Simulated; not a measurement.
input.yaml

```yaml
crystal:
  lattice:
    - [-3.0771709509, 3.0771709509, 3.0771709509]
    - [3.0771709509, -3.0771709509, 3.0771709509]
    - [3.0771709509, 3.0771709509, -3.0771709509]
  atoms:
    - { symbol: Cs, position: [0.0, 0.0, 0.0] }
hamiltonian:
  xc: pbe
  pseudopotentials:
    kind: paw
    paw:
      Cs: "pseudopotentials/Cs.paw"
basis:
  ecutwfc: 600
  fft_grid_basis: typed
kpoints:
  mp_grid: { grid: [7, 7, 7], shift: [0, 0, 0] }
magnetization:
  spin_polarized: false
scf:
  occupations: { method: fermi_dirac, width: 0.1 }
  lower_state_search: "off"
output:
  stress: true
```

and its output:

```
Engine: dft, x86_64-unknown-linux-gnu
Pseudopotentials: kind: paw
Pseudopotential: Cs, paw, valence charge 9, recommended cutoff 420 eV (normal) 
Functional definition: PBE
  parameter kappa = 0.804
  parameter beta = 0.06672455060314922
  exchange = pbe_x(kappa = kappa, mu = beta*pi^2/3)
  correlation = pbe_c(beta = beta)
Crystal: 1 atoms, lattice volume = 116.551 Å³
Basis set: ecut = 600 eV, 3925 PW (Γ)
Bands: 9, of which v1, the nominal top of the filled ones, is band 5 counted from 1 (4 counted from 0)
Symmetry: 48 space group operations
Space group: Im-3m (ITA 229), of the structure as read, at distance tolerance 4.9e-5 Å
k-points: 20 of 343
Non-local potential: Cs, projectors of the file, l = 0: 3, l = 1: 2, l = 2: 2, l = 3: 2
PAW form: soft (Blöchl's): semilocal exchange-correlation on the pseudo side does not see the compensation charge
PAW one-centre angular grid: Cs, 194 points (default); XC on 64 Gauss nodes
Initial density: superposition of atomic densities (neutral atoms: chi_scale 0, normalization atom), corrected by the library's trained network
Initial wavefunctions: pseudopotential atomic-orbital guess
Functional: x = pbe(κ = 0.804, μ = 0.2195149727645171), c = pbe(β = 0.06672455060314922)
SCF iter   1: F=—  HF=-5670.785951 eV  |F-HF|=—  |Δ(HF+E_count)|=         —  Δρ=2.76e-4  dr2=5.42e-5  ethr=1.77e-3  ⟨swp⟩=6.0  Hψ=1490  notcnv=0
SCF iter   2: F=—  HF=-5670.786282 eV  |F-HF|=—  |Δ(HF+E_count)|=   3.30e-4  Δρ=1.60e-4  dr2=3.71e-5  ethr=6.02e-7  ⟨swp⟩=3.1  Hψ=484  notcnv=0
SCF iter   3: F=—  HF=-5670.786307 eV  |F-HF|=—  |Δ(HF+E_count)|=   2.55e-5  Δρ=3.85e-5  dr2=3.82e-6  ethr=4.12e-7  ⟨swp⟩=2.5  Hψ=288  notcnv=0
SCF iter   4: F=—  HF=-5670.786307 eV  |F-HF|=—  |Δ(HF+E_count)|=   2.38e-7  Δρ=1.33e-5  dr2=6.77e-7  ethr=4.24e-8  ⟨swp⟩=1.0  Hψ=180  notcnv=0
iter 5 did not close the SCF: its close was put off for the readings that it lacked (scf_convergence_deferred on its scf_iter line)
SCF iter   5: F=-5670.786307 eV  HF=-5670.786307 eV  |F-HF|=4.33e-8  |Δ(HF+E_count)|=   1.84e-7  Δρ=6.85e-6  dr2=7.60e-8  ethr=7.52e-9  ⟨swp⟩=2.0  Hψ=252  notcnv=0
SCF iter   6: F=-5670.786307 eV  HF=-5670.786307 eV  |F-HF|=1.63e-9  |Δ(HF+E_count)|=   5.36e-8  Δρ=1.39e-6  dr2=1.13e-9  ethr=8.44e-10  ⟨swp⟩=2.2  Hψ=628  notcnv=0
SCF 1 converged in 6 iterations: F = -5670.786307 eV  dr2 = 1.13e-9
SCF converged after 6 iterations
Free energy (F): -5670.786307 eV
Harris-Foulkes:  -5670.786307 eV  (|F-HF|=1.63e-9)
Internal energy: -5670.747507 eV  (E = F + TS)
E sigma→0 (E₀):  -5670.766907 eV
Entropy (-TS):   -0.038800 eV (-38.800 meV/atom)
Fermi energy:    2.166018 eV
--- Per-component energies (eV) ---
  E_band       = -92.706516
  E_kinetic    = 140.728198
  E_local      = -396.133461  (includes V_loc(G=0)·N_el)
  E_nonlocal   = 30.215748
  E_hartree    = 138.906376
  E_xc         = -172.852470
  E_vxc        = -124.510096  (∫ρ·V_xc dr)
  E_paw        = -5066.758015  (= ΣΔE_a)
  E_vpaw       = -20.819469  (= ΣTr[D̂ρ^β])
  E_aug_tail   = 0.000000  (compensation charges beyond the density's cutoff)
  E_ewald      = -344.853882
  E_smearing   = -0.038800  (= −TS)
  E_closure    = 0.000000  (closes the sum)
  Σ components = -5670.786307   (vs F -5670.786307, Δ=0.00e0)
--- Stress (GPa, compression-positive) ---
        0.002743       0.000000       0.000000
       -0.000000       0.002743       0.000000
       -0.000000      -0.000000       0.002743
  P = ⅓ Tr σ = 0.0027 GPa (0.027 kbar)
```

Launched by

```sh
dft run input.yaml --threads 1 --pin off --max-ram 3584MiB --backend cpu --events-out ev --progress --plain --runs-dir out
```

On 1 thread of Intel(R) Xeon(R) Platinum 8259CL CPU @ 2.50GHz (Skylake/Cascade Lake) (shared host) this took about 3.4 s of wall time and 3.4 s of CPU time.
